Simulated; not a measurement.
These are results of an electronic-structure code, DFT PBE, scalar-relativistic, plane waves, PAW, not measurements. The screen uses 420 eV, coarse Γ-centred meshes (up to 0.6 Å⁻¹ on the start cell), Gaussian smearing of 0.2 eV, tolerances of 0.08 eV/Å and 0.8 GPa and 16 steps at most, with the symmetry of each start kept. No spin polarisation. Energies are free energies per atom, good to about 0.1 eV/atom between metallic cells, end volumes are rough, and groups of ends are read at 0.1 Å.

Two unrelaxed guesses for Sc3BP4:

Cell 1.

Space group P-3m1 (No. 164). a = 3.414 Å, b = 3.414 Å, c = 12.560 Å, α = 90.00°, β = 90.00°, γ = 120.00°
```csv
atom,site,symmetry,x,y,z
Sc,1b,-3m.,0.0000,0.0000,0.5000
Sc,2c,3m.,0.0000,0.0000,0.2529
B,1a,-3m.,0.0000,0.0000,0.0000
P,2d,3m.,0.3333,0.6667,0.8739
P,2d,3m.,0.3333,0.6667,0.3764
```

Cell 2.

Space group R-3m:H (No. 166). a = 5.954 Å, b = 5.954 Å, c = 14.676 Å, α = 90.00°, β = 90.00°, γ = 120.00°
```csv
atom,site,symmetry,x,y,z
Sc,9e,.2/m,0.5000,0.0000,0.0000
B,3a,-3m,0.0000,0.0000,0.0000
P,6c,3m,0.6667,0.3333,0.9170
P,6c,3m,0.3333,0.6667,0.7960
```

Question: Which is lower as given, and which after relaxing?

Answer: As given, cell 1 is lower by 1.17 eV/atom. Relaxed, cell 1 is lower by 0.84 eV/atom, so the order holds. Cell 1 goes from P-3m1 at 15.8 Å³/atom to P-3m1 at 16.6 Å³/atom and gains 0.38 eV/atom. Cell 2 goes from R-3m at 18.8 Å³/atom to R-3m at 22.5 Å³/atom and gains 0.70 eV/atom. The closest pair in cell 1 goes from Sc–P at 2.51 Å to B–P at 2.31 Å. The closest pair in cell 2 goes from B–P at 1.90 Å to B–P at 1.77 Å. At the end: the shortest distance is 2.31 Å (B–P) in cell 1 and 1.77 Å (B–P) in cell 2. Cell 2 holds P–P pairs (shortest 2.11 Å); in cell 1 the shortest P–P distance is 2.95 Å. The lowest end among all the guesses of this search lies 0.16 eV/atom under the better of the two.

Timing: of two of the runs behind this (PBE cell relaxation; inputs of 8 atoms), the shorter took 19 s of wall time and the longer 52 s, on one thread of AMD EPYC 7B13 (Zen 3). Launch command: `dft run input.yaml --threads 1 --pin off --max-ram 2560MiB --backend cpu --events-out ev --progress --plain --runs-dir out`. The hosts were shared, and the program was a development build.
